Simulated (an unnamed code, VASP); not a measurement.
# Si6H2S in two plane-wave programs

One calculation is typed for both programs; each brings its own data sets. How far apart do they land? Of the first pair: The structure shown is the start of the unnamed-code relaxation below; VASP solves that cell, so the two are compared at the walk's first step.

Main program and level: unnamed code; plane waves, with VASP 6.6.1 beside it; PBE.

### Step 1. The structure

The cell holds 36 atoms: 8 H, 4 S and 24 Si. Its edges and angles: a = 7.679 Å, b = 7.679 Å, c = 24.924 Å, α = 90.0°, β = 90.0°, γ = 60.0°. It derives from Si. As first built, before any earlier steps moved the atoms or strained the cell (in the runner's words): kind terminated face; group SH; share_of_top_atoms 1; rest H; oxygen_in_back_bonds 0; lower_face H. Vacuum lies along c.

### Step 2. The unnamed code: relaxation, PBE

The unnamed code runs on its default PAW (the set named soft_2) files.

The two programs are compared at the cell with which this relaxation starts, whose forces are those of its first step.

input.yaml

```yaml
crystal:
  lattice:
    - [7.6791796437, 0.0, 0.0]
    - [3.8395898218, 6.6503646517, 0.0]
    - [0.0, 0.0, 24.9237769138]
  atoms:
    - { symbol: H, position: [0.169288916, 0.0, 0.719143691] }
    - { symbol: H, position: [0.669288916, 0.0, 0.719143691] }
    - { symbol: H, position: [0.169288916, 0.5, 0.719143691] }
    - { symbol: H, position: [0.669288916, 0.5, 0.719143691] }
    - { symbol: S, position: [0.0, 0.0, 0.707106992] }
    - { symbol: S, position: [0.5, 0.0, 0.707106992] }
    - { symbol: S, position: [0.0, 0.5, 0.707106992] }
    - { symbol: S, position: [0.5, 0.5, 0.707106992] }
    - { symbol: Si, position: [0.0, 0.0, 0.622448876] }
    - { symbol: Si, position: [0.5, 0.0, 0.622448876] }
    - { symbol: Si, position: [0.0, 0.5, 0.622448876] }
    - { symbol: Si, position: [0.5, 0.5, 0.622448876] }
    - { symbol: Si, position: [0.833333333, 0.333333333, 0.591002879] }
    - { symbol: Si, position: [0.333333333, 0.333333333, 0.591002879] }
    - { symbol: Si, position: [0.833333333, 0.833333333, 0.591002879] }
    - { symbol: Si, position: [0.333333333, 0.833333333, 0.591002879] }
    - { symbol: Si, position: [0.833333333, 0.333333333, 0.496664891] }
    - { symbol: Si, position: [0.333333333, 0.333333333, 0.496664891] }
    - { symbol: Si, position: [0.833333333, 0.833333333, 0.496664891] }
    - { symbol: Si, position: [0.333333333, 0.833333333, 0.496664891] }
    - { symbol: Si, position: [0.166666667, 0.166666667, 0.465218895] }
    - { symbol: Si, position: [0.666666667, 0.166666667, 0.465218895] }
    - { symbol: Si, position: [0.166666667, 0.666666667, 0.465218895] }
    - { symbol: Si, position: [0.666666667, 0.666666667, 0.465218895] }
    - { symbol: Si, position: [0.166666667, 0.166666667, 0.370880907] }
    - { symbol: Si, position: [0.666666667, 0.166666667, 0.370880907] }
    - { symbol: Si, position: [0.166666667, 0.666666667, 0.370880907] }
    - { symbol: Si, position: [0.666666667, 0.666666667, 0.370880907] }
    - { symbol: Si, position: [0.0, 0.0, 0.339434911] }
    - { symbol: Si, position: [0.5, 0.0, 0.339434911] }
    - { symbol: Si, position: [0.0, 0.5, 0.339434911] }
    - { symbol: Si, position: [0.5, 0.5, 0.339434911] }
    - { symbol: H, position: [0.0, 0.0, 0.280856309] }
    - { symbol: H, position: [0.5, 0.0, 0.280856309] }
    - { symbol: H, position: [0.0, 0.5, 0.280856309] }
    - { symbol: H, position: [0.5, 0.5, 0.280856309] }
kpoints:
  mp_grid: { grid: [3, 3, 1] }
scf:
  occupations: { method: fermi_dirac, width: 0.02 }
  n_extra_bands: 25
hamiltonian:
  xc: pbe
  pseudopotentials: { kind: paw }
output:
  forces: true
  write_potential: true
  volumetric_format: []
efield:
  axis: 3
  dipole_correction: true
relax:
  f_tol: 0.03
  max_steps: 70
  constraints: [{ sites: [24, 25, 26, 27, 28, 29, 30, 31, 32, 33, 34, 35] }]
```

Launch:

```
> dft run input.yaml --threads 4 --pin off --max-ram 11264MiB --backend cpu --events-out ev --progress --plain --runs-dir out
```

Numbers of over 12 decimals in the logs are rounded to 6 here.

What it wrote:

```text
scf.n_extra_bands = 25 over 64 filled bands (N_el = 128.0): the run solves 89 bands
Engine: dft, aarch64-unknown-linux-gnu
Pseudopotentials: kind: paw
Pseudopotential: H, paw, valence charge 1, recommended cutoff 420 eV (normal), H.paw
Pseudopotential: S, paw, valence charge 6, recommended cutoff 420 eV (normal), S.paw
Pseudopotential: Si, paw, valence charge 4, recommended cutoff 420 eV (normal), Si.paw
Functional definition: PBE
  parameter kappa = 0.804
  parameter beta = 0.066725
  exchange = pbe_x(kappa = kappa, mu = beta*pi^2/3)
  correlation = pbe_c(beta = beta)
Crystal: 36 atoms, lattice volume = 1272.841 Å³
Basis set: ecut = 420 eV, 24809 PW (Γ), exchange–correlation on 108×108×360 points (8 copies of the dense FFT grid, shifted against one another)
Bands: 89, of which v1, the nominal top of the filled ones, is band 64 counted from 1 (63 counted from 0)
Symmetry: 4 space group operations
Space group: P1 (ITA 1), of the structure as read, at distance tolerance 1.1e-4 Å
k-points: 5 of 9 (time reversal used)
Non-local potential: H, projectors of the file, l = 0: 2, l = 1: 1
Non-local potential: S, projectors of the file, l = 0: 2, l = 1: 2, l = 2: 2
Non-local potential: Si, projectors of the file, l = 0: 2, l = 1: 2, l = 2: 2
PAW form: soft (Blöchl's): semilocal exchange-correlation on the pseudo side does not see the compensation charge
PAW one-centre angular grid: H, 110 points (default); XC on 64 Gauss nodes
PAW one-centre angular grid: S, 110 points (default); XC on 64 Gauss nodes
PAW one-centre angular grid: Si, 110 points (default); XC on 64 Gauss nodes
Initial density: superposition of atomic densities (neutral atoms: chi_scale 0, normalization atom), corrected by the library's trained network
Initial wavefunctions: pseudopotential atomic-orbital guess
Functional: x = pbe(κ = 0.804, μ = 0.219515), c = pbe(β = 0.066725)
SCF iter   1: F=—  HF=-18995.795234 eV  |F-HF|=—  |Δ(HF+E_count)|=         —  Δρ=1.95e-3  dr2=5.06e-1  ethr=1.77e-3  p=-0.193 e·Å  D=-2.74e-2 V/Å  ΔV_dip=0.68 eV  dr2_dipole=4.47e-2  V_vac-E_F(+/−)=4.23/3.54 eV  ⟨swp⟩=8.2  Hψ=2434  notcnv=0  defer=27
efield: sawtooth ramp at fractional position 0.9500 (placed from the atoms, in the widest stretch of the axis that holds none; the zero of the levels goes with the place), width 0.1000; the density the first Hamiltonian is built on has a dipole p = -0.193 e·Å; the dipole correction subtracts the counter field D = -2.74e-2 V/Å, which shifts the + side's vacuum level by +0.68 eV against the − side's; the planar-averaged density in the ramp window peaks in size at 2.5e-5 e/Å³
preconditioner: auto → Resta (q_TF=auto, 1.861 Å⁻¹)  ε∞=3.0  [insulator: Δε(μ)=0.759 eV  Ē_g=8.283 eV  σ=0.020 eV  W_gap=1.00  n_scr=134 (ndim 8)  ℏωp=11.8 eV  f_vac=0.470  D(μ)=0.00/eV (n_scr^D=0)  ε∞_Penn≈3.0  vacuum switching on, ρ_ref=5.0e-3 e/Å³]
SCF iter   2: F=—  HF=-18995.727241 eV  |F-HF|=—  |Δ(HF+E_count)|=   6.80e-2  Δρ=9.62e-4  dr2=6.52e-2  ethr=3.95e-4  p=-0.051 e·Å  D=-7.24e-3 V/Å  ΔV_dip=0.18 eV  dr2_dipole=1.84e-2  V_vac-E_F(+/−)=4.34/4.16 eV  ⟨swp⟩=3.4  Hψ=641  notcnv=0  defer=86
SCF iter   3: F=—  HF=-18995.719894 eV  |F-HF|=—  |Δ(HF+E_count)|=   7.35e-3  Δρ=4.89e-4  dr2=4.22e-3  ethr=5.09e-5  p=-0.110 e·Å  D=-1.57e-2 V/Å  ΔV_dip=0.39 eV  dr2_dipole=1.08e-3  V_vac-E_F(+/−)=4.37/3.98 eV  ⟨swp⟩=3.2  Hψ=567  notcnv=0  defer=86
SCF iter   4: F=—  HF=-18995.720752 eV  |F-HF|=—  |Δ(HF+E_count)|=   8.58e-4  Δρ=2.43e-4  dr2=1.82e-3  ethr=3.30e-6  p=-0.088 e·Å  D=-1.25e-2 V/Å  ΔV_dip=0.31 eV  dr2_dipole=3.25e-4  V_vac-E_F(+/−)=4.34/4.03 eV  ⟨swp⟩=2.2  Hψ=708  notcnv=0  defer=86
SCF iter   5: F=—  HF=-18995.721215 eV  |F-HF|=—  |Δ(HF+E_count)|=   4.63e-4  Δρ=5.08e-5  dr2=5.68e-5  ethr=1.42e-6  p=-0.091 e·Å  D=-1.30e-2 V/Å  ΔV_dip=0.32 eV  dr2_dipole=4.76e-6  V_vac-E_F(+/−)=4.36/4.04 eV  ⟨swp⟩=2.0  Hψ=599  notcnv=0  defer=86
SCF iter   6: F=-18995.721248 eV  HF=-18995.721239 eV  |F-HF|=9.44e-6  |Δ(HF+E_count)|=   2.35e-5  Δρ=2.51e-5  dr2=8.11e-6  ethr=1.76e-8  p=-0.090 e·Å  D=-1.28e-2 V/Å  ΔV_dip=0.32 eV  dr2_dipole=1.10e-8  V_vac-E_F(+/−)=4.37/4.05 eV  ⟨swp⟩=12.0  Hψ=4277  notcnv=0
SCF 1 converged in 6 iterations: F = -18995.721248 eV  dr2 = 8.11e-6
  greatest PAW one-centre occupation: 0.861 electrons in one spin orbital (limit 2), on the S atom at site 7 (counted from 0), in its partial waves of l = 0
relax step   1: F+E_penalty+E_count = -18995.72124794 eV  Δ(F+E_penalty+E_count) = +0.000e0 eV  max|allowed force component| = 9.842e-1 eV/Å  Δτ_max = 0.0000 Å  (6 SCF iters, dr2 threshold 2.25e-5 eV, accepted)
Initial density: handed on by an earlier stage of this run
Initial wavefunctions: those handed on with the density
iter 1 solved again at ethr=2.73e-4 eV; its pass at ethr=3.10e-3 eV (dr2=3.50e-1 eV) is discarded
[...]
E_vxc        = -1559.976270  (∫ρ·V_xc dr)
  E_paw        = -14713.411301  (= ΣΔE_a)
  E_vpaw       = -85.565383  (= ΣTr[D̂ρ^β])
  E_aug_tail   = -0.009592  (compensation charges beyond the density's cutoff)
  E_efield     = 0.001218  (sawtooth field / dipole correction)
  E_vefield    = 1.541909  (∫n·V_field dr)
  E_ewald      = 12632.954474
  E_smearing   = -0.000000  (= −TS)
  E_closure    = 0.000000  (closes the sum)
  Σ components = -18996.209253   (vs F -18996.209253, Δ=0.00e0)
--- Forces (eV/Å), atoms counted from 1 ---
  atom   1  H     -0.00092351     0.00172381     0.00058837
  atom   2  H     -0.00092351     0.00172381     0.00058837
  atom   3  H     -0.00092351     0.00172381     0.00058837
  atom   4  H     -0.00092351     0.00172381     0.00058837
  atom   5  S      0.00029344     0.00091880    -0.00183462
  atom   6  S      0.00029344     0.00091880    -0.00183462
  atom   7  S      0.00029344     0.00091880    -0.00183462
  atom   8  S      0.00029344     0.00091880    -0.00183462
  atom   9  Si    -0.00045298    -0.00130916     0.00009861
  atom  10  Si    -0.00045298    -0.00130916     0.00009861
  atom  11  Si    -0.00045298    -0.00130916     0.00009861
  atom  12  Si    -0.00045298    -0.00130916     0.00009861
  atom  13  Si     0.00115948    -0.00084949     0.00055564
  atom  14  Si     0.00115948    -0.00084949     0.00055564
  atom  15  Si     0.00115948    -0.00084949     0.00055564
  atom  16  Si     0.00115948    -0.00084949     0.00055564
  atom  17  Si    -0.00143328     0.00105417    -0.00040192
  atom  18  Si    -0.00143328     0.00105417    -0.00040192
  atom  19  Si    -0.00143328     0.00105417    -0.00040192
  atom  20  Si    -0.00143328     0.00105417    -0.00040192
  atom  21  Si     0.00026388     0.00008205    -0.00083261
  atom  22  Si     0.00026388     0.00008205    -0.00083261
  atom  23  Si     0.00026388     0.00008205    -0.00083261
  atom  24  Si     0.00026388     0.00008205    -0.00083261
[...]
atom  29  Si     0.00015640     0.00088092     0.85164212
  atom  30  Si     0.00015640     0.00088092     0.85164212
  atom  31  Si     0.00015640     0.00088092     0.85164212
  atom  32  Si     0.00015640     0.00088092     0.85164212
  atom  33  H      0.00028006    -0.00056269    -0.77574471
  atom  34  H      0.00028006    -0.00056269    -0.77574471
  atom  35  H      0.00028006    -0.00056269    -0.77574471
  atom  36  H      0.00028006    -0.00056269    -0.77574471
  max |Σ_I F_I| component: 1.03e-4 eV/Å
--- Band table (eV; the first three rows and the last of 5) ---
  k-point 0: bands = [... 60 lower, -0.4075, -0.2040, 0.0290, 0.2954, 1.1352, 1.1359, 1.1493, 1.6446, ... 21 higher]
  k-point 1: bands = [... 60 lower, -1.0061, -0.8619, -0.6501, -0.2636, 1.2864, 1.8441, 1.9803, 2.0310, ... 21 higher]
  k-point 2: bands = [... 60 lower, -1.0075, -0.8590, -0.6496, -0.2617, 1.2884, 1.8458, 1.9751, 2.0303, ... 21 higher]
  k-point 4: bands = [... 60 lower, -1.3554, -1.0896, -0.7479, -0.7467, 2.2051, 2.4624, 2.5475, 2.5519, ... 21 higher]
--- Relaxed structure (7 steps of the walk, 7 accepted, 0 SCFs on fresh bases) ---
  F+E_penalty+E_count = -18996.20925288 eV   max|allowed force component| = 1.835e-3 eV/Å
  atoms:
    - { symbol: H, position: [0.087936, 0.084466, 0.720084] }
    - { symbol: H, position: [0.587936, 0.084466, 0.720084] }
    - { symbol: H, position: [0.087936, 0.584466, 0.720084] }
    - { symbol: H, position: [0.587936, 0.584466, 0.720084] }
    - { symbol: S, position: [-0.013808, -0.015777, 0.711114] }
    - { symbol: S, position: [0.486192, -0.015777, 0.711114] }
    - { symbol: S, position: [-0.013808, 0.484223, 0.711114] }
    - { symbol: S, position: [0.486192, 0.484223, 0.711114] }
    - { symbol: Si, position: [-0.00240355, -0.0026908, 0.624316] }
    - { symbol: Si, position: [0.497596, -0.0026908, 0.624316] }
    - { symbol: Si, position: [-0.00240355, 0.497309, 0.624316] }
    - { symbol: Si, position: [0.497596, 0.497309, 0.624316] }
    - { symbol: Si, position: [0.831031, 0.330817, 0.592612] }
    - { symbol: Si, position: [0.331031, 0.330817, 0.592612] }
    - { symbol: Si, position: [0.831031, 0.830817, 0.592612] }
    - { symbol: Si, position: [0.331031, 0.830817, 0.592612] }
    - { symbol: Si, position: [0.833689, 0.333139, 0.497678] }
    - { symbol: Si, position: [0.333689, 0.333139, 0.497678] }
    - { symbol: Si, position: [0.833689, 0.833139, 0.497678] }
    - { symbol: Si, position: [0.333689, 0.833139, 0.497678] }
    - { symbol: Si, position: [0.167009, 0.166501, 0.465613] }
    - { symbol: Si, position: [0.667009, 0.166501, 0.465613] }
    - { symbol: Si, position: [0.167009, 0.666501, 0.465613] }
    - { symbol: Si, position: [0.667009, 0.666501, 0.465613] }
    - { symbol: Si, position: [0.166667, 0.166666667, 0.370881] }
    - { symbol: Si, position: [0.666667, 0.166666667, 0.370881] }
    - { symbol: Si, position: [0.166666667, 0.666666667, 0.370881] }
    - { symbol: Si, position: [0.666666667, 0.666666667, 0.370881] }
    - { symbol: Si, position: [0.0, 0.0, 0.339435] }
    - { symbol: Si, position: [0.5, 0.0, 0.339435] }
    - { symbol: Si, position: [0.0, 0.5, 0.339435] }
    - { symbol: Si, position: [0.5, 0.5, 0.339435] }
    - { symbol: H, position: [0.0, 0.0, 0.280856309] }
    - { symbol: H, position: [0.5, 0.0, 0.280856309] }
    - { symbol: H, position: [0.0, 0.5, 0.280856309] }
    - { symbol: H, position: [0.5, 0.5, 0.280856309] }
```

Wall time 1.7 min (4 threads of Arm Neoverse V1, shared host); peak memory 2.4 GiB.

### Step 3. VASP: single point, PBE, start cell, pair 1

The same cell, functional, mesh and smearing now go to VASP, with its own data sets.

Lines of VASP's logs that name or quote its potential files are left out.

INCAR

```
SYSTEM = Si6H2S
PREC = Accurate
ENCUT = 400
EDIFF = 1E-06
NELM = 120
ISMEAR = -1
SIGMA = 0.02
LREAL = Auto
ALGO = Normal
GGA = PE
NBANDS = 92
LORBIT = 11
LWAVE = .FALSE.
LCHARG = .FALSE.
ISIF = 2
LDIPOL = .TRUE.
IDIPOL = 3
DIPOL = 0.5 0.5 0.512
LVHAR = .TRUE.
LASPH = .TRUE.
GGA_COMPAT = .FALSE.
EFERMI = MIDGAP
NELMDL = -8
KPAR = 4
```

POSCAR

```
Si6H2S
1.0
    7.6791796437      0.0000000000      0.0000000000
    3.8395898218      6.6503646517      0.0000000000
    0.0000000000      0.0000000000     24.9237769138
H S Si
8 4 24
Direct
    0.1692889460      0.9999999755      0.7191436941
    0.6692889460      0.9999999755      0.7191436941
    0.1692889459      0.4999999755      0.7191436941
    0.6692889460      0.4999999755      0.7191436941
    0.0000000297      0.9999999755      0.2808563094
    0.5000000296      0.9999999755      0.2808563094
    0.0000000297      0.4999999755      0.2808563094
    0.5000000296      0.4999999755      0.2808563094
    0.0000000297      0.9999999755      0.7071069951
    0.5000000296      0.9999999755      0.7071069951
    0.0000000297      0.4999999755      0.7071069951
    0.5000000296      0.4999999755      0.7071069951
    0.0000000297      0.9999999755      0.6224488790
    0.5000000296      0.9999999755      0.6224488790
    0.0000000297      0.4999999755      0.6224488790
    0.5000000296      0.4999999755      0.6224488790
    0.8333333650      0.3333333513      0.5910028825
    0.3333333650      0.3333333513      0.5910028825
    0.8333333650      0.8333333514      0.5910028825
    0.3333333650      0.8333333514      0.5910028825
    0.8333333650      0.3333333513      0.4966648932
    0.3333333650      0.3333333513      0.4966648932
    0.8333333650      0.8333333514      0.4966648932
    0.3333333650      0.8333333514      0.4966648932
    0.1666667160      0.1666666258      0.4652188968
    0.6666667160      0.1666666258      0.4652188968
    0.1666667160      0.6666666258      0.4652188968
    0.6666667160      0.6666666258      0.4652188968
    0.1666667160      0.1666666258      0.3708809075
    0.6666667160      0.1666666258      0.3708809075
    0.1666667160      0.6666666258      0.3708809075
    0.6666667160      0.6666666258      0.3708809075
    0.0000000297      0.9999999755      0.3394349111
    0.5000000296      0.9999999755      0.3394349111
    0.0000000297      0.4999999755      0.3394349111
    0.5000000296      0.4999999755      0.3394349111
```

KPOINTS

```
Automatic mesh
0
Gamma
3 3 1
0 0 0
```

Potentials, in the order of the species: H, S and Si (PBE family, release 64).

Launch:

```
> mpirun -np 4 vasp_std
```

What it wrote:

```text
[banner, memory and clock lines left out]
running    4 mpi-ranks, on    1 nodes
[...]
LDA part: xc-table for (Slater+PW92), standard interpolation
 POSCAR, INCAR and KPOINTS ok, starting setup
[...]
entering main loop
       N       E                     dE             d eps       ncg     rms          rms(c)
DAV:   1     0.569025413893E+03    0.56903E+03   -0.38409E+04   920   0.862E+02
DAV:   2    -0.104576189312E+03   -0.67360E+03   -0.64238E+03  1224   0.182E+02
DAV:   3    -0.176236431499E+03   -0.71660E+02   -0.70312E+02  1080   0.581E+01
DAV:   4    -0.179429170971E+03   -0.31927E+01   -0.31769E+01  1264   0.140E+01
[...]
DAV:  33    -0.174886497775E+03   -0.43155E-05   -0.17658E-07   792   0.808E-04    0.132E-03
DAV:  34    -0.174886499091E+03   -0.13157E-05   -0.67411E-08   744   0.580E-04    0.642E-04
DAV:  35    -0.174886499697E+03   -0.60665E-06   -0.41738E-08   720   0.418E-04
   1 F= -.17488650E+03 E0= -.17488650E+03  d E =-.134435E-08
```

Parts of OUTCAR (step 3):

```text
  Total       10.1046896      7.8707526     13.8999041     -0.0295371     -1.5553487     -2.1043683
  in kB       12.7191889      9.9072404     17.4963816     -0.0371796     -1.9577814     -2.6488550
  external PRESSURE =      13.3742703 kB  Pullay stress =       0.0000000 kB

 POSITION                                       TOTAL-FORCE (eV/Angst)
 -----------------------------------------------------------------------------------
      5.13959      6.65036     17.92378         0.526387      0.030641     -0.115516
      8.97918      6.65036     17.92378         0.526387      0.030641     -0.115516
      3.21980      3.32518     17.92378         0.526387      0.030641     -0.115516
      7.05938      3.32518     17.92378         0.526387      0.030641     -0.115516
      3.83959      6.65036      7.00000         0.001779      0.002623     -0.768373
      7.67918      6.65036      7.00000         0.001779      0.002623     -0.768373
      1.91980      3.32518      7.00000         0.001779      0.002623     -0.768373
      5.75938      3.32518      7.00000         0.001779      0.002623     -0.768373
      3.83959      6.65036     17.62378        -0.807276     -0.126800      0.964611
      7.67918      6.65036     17.62378        -0.807276     -0.126800      0.964611
      1.91980      3.32518     17.62378        -0.807276     -0.126800      0.964611
      5.75938      3.32518     17.62378        -0.807276     -0.126800      0.964611
      3.83959      6.65036     15.51378         0.309238      0.073429     -0.691742
      7.67918      6.65036     15.51378         0.309238      0.073429     -0.691742
[...]
-----------------------------------------------------------------------------------
    total drift:                                0.000086     -0.000063     -0.017425

  FREE ENERGIE OF THE ION-ELECTRON SYSTEM (eV)
  ---------------------------------------------------
  free  energy   TOTEN  =      -174.8864996974 eV

  energy  without entropy=     -174.8864996960  energy(sigma->0) =     -174.88649970

[... 3 further parts left out ...]
[key lines of the parts left out:]
E-fermi :   0.4658
```

### Step 4. Differences

Known differences besides the potentials themselves: the cutoff is 420 eV in the unnamed code and 400 eV in VASP (PREC = Accurate, projectors in real space). Total energies have different zeros and are not compared.

Forces on 7 of the 36 atoms, those with the largest forces and the largest differences (eV/Å; atoms numbered as in POSCAR):

```
atom        unnamed x, y, z           VASP x, y, z
  S9  -0.860, -0.127, 0.984  -0.807, -0.127, 0.965
 S10  -0.860, -0.127, 0.984  -0.807, -0.127, 0.965
 S11  -0.860, -0.127, 0.984  -0.807, -0.127, 0.965
 S12  -0.860, -0.127, 0.984  -0.807, -0.127, 0.965
Si34  -0.002, -0.003, 0.839  -0.002, -0.003, 0.836
Si35  -0.002, -0.003, 0.839  -0.002, -0.003, 0.836
Si36  -0.002, -0.003, 0.839  -0.002, -0.003, 0.836
```

The forces differ by 16 meV/Å r.m.s., which is 4.3 % of the r.m.s. force of 0.375 eV/Å (both taken over all components). Where the cell holds vacuum, a pressure given here is an average over it and none of the material.

### Step 5. The unnamed code: relaxation, PBE

This run makes the geometry at which the two programs are then compared.

The structure compared here is the end of the unnamed-code relaxation.

This is the run of step 2 again, met here at its other cell.

[end of part 1 of 2]

[Lines on the potential files, build, host, timing and source positions are cut from VASP's logs without a mark.]

[Logs are printed without paths, hosts, clocks, repeated set-up lines and the standing remarks that a program may print on its own settings, such as how far it seeks lower states.]

[Hosts, paths, dates, database ids (printed as entryN), source tags and the programs' standing remarks are cut or masked in the printed files.]

[VASP runs that did not converge can be left out without a line of their own.]
